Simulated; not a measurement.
**¹⁷O NMR of the central transition in Na6S2ClO8F**

Cell: a COD entry, its atoms then relaxed with PBE in this cell.

Space group Fm-3m (No. 225); a = 10.0710 Å.

```
site  Wyckoff  site symmetry       x       y       z
  Na      24e           4m.m  0.2235  0.5000  0.5000
   S       8c           -43m  0.2500  0.2500  0.2500
  Cl       4b           m-3m  0.5000  0.5000  0.5000
   O      32f            .3m  0.1643  0.1643  0.1643
   F       4a           m-3m  0.0000  0.0000  0.0000
```

One atom of each set is listed; the run and its k-mesh use a cell of 18 atoms with edges of 7.12, 7.12, 7.12 Å.

Computed with an electronic-structure code: DFT, r2SCAN, plane waves and PAW, scalar-relativistic, 500 eV cutoff, Γ-centred 4×4×4 k-points, Fermi–Dirac smearing 0.02 eV.

¹⁷O has I = 5/2 and Q = -25.58 mb (Pyykkö 2018); at 7.05 T its Larmor frequency is ν₀ = 40.7 MHz. Only the quadrupole interaction is simulated: positions count from each site's isotropic chemical shift, and shift anisotropy, dipolar and J coupling are left out.

Problem. Simulate the second-order pattern (static powder, Gaussian broadening 2 kHz) of site O (1 S at 1.50 Å; also 3 Na at 2.41 Å).

Solution. The calculation gives C_Q = -8.64 MHz and η = 0.00, so ν_Q = 1.30 MHz and the centre of gravity lies at -271 ppm (-11.0 kHz).

(offset (kHz), height): (-40.27, 0), (-38.19, 20), (-36.11, 100), (-34.03, 68), (-31.95, 49), (-29.87, 41), (-27.79, 36), (-25.71, 33), (-23.63, 31), (-21.55, 29), (-19.47, 28), (-17.39, 27), (-15.31, 26), (-13.23, 26), (-11.15, 25), (-9.07, 25), (-6.99, 25), (-4.91, 25), (-2.83, 24), (-0.75, 24), (1.33, 20), (3.41, 20), (5.49, 21), (7.57, 22), (9.64, 24), (11.72, 26), (13.80, 29), (15.88, 34), (17.96, 48), (20.04, 71), (22.12, 14), (24.20, 0)

An axis of threefold or higher order runs through O, so V_zz lies along it and η is zero.

The largest force is 0.6 eV/Å, so the atoms aren't at the calculated equilibrium and relaxing them would move these values.

The run took 33 s of wall time (34 s of CPU time) and 1.3 GiB at its peak, on 1 thread of Arm Neoverse V2 (aarch64; 8 cores open to the job, memory cap 2.5 GiB, no GPU), a shared host with a load of 0.7 a core.
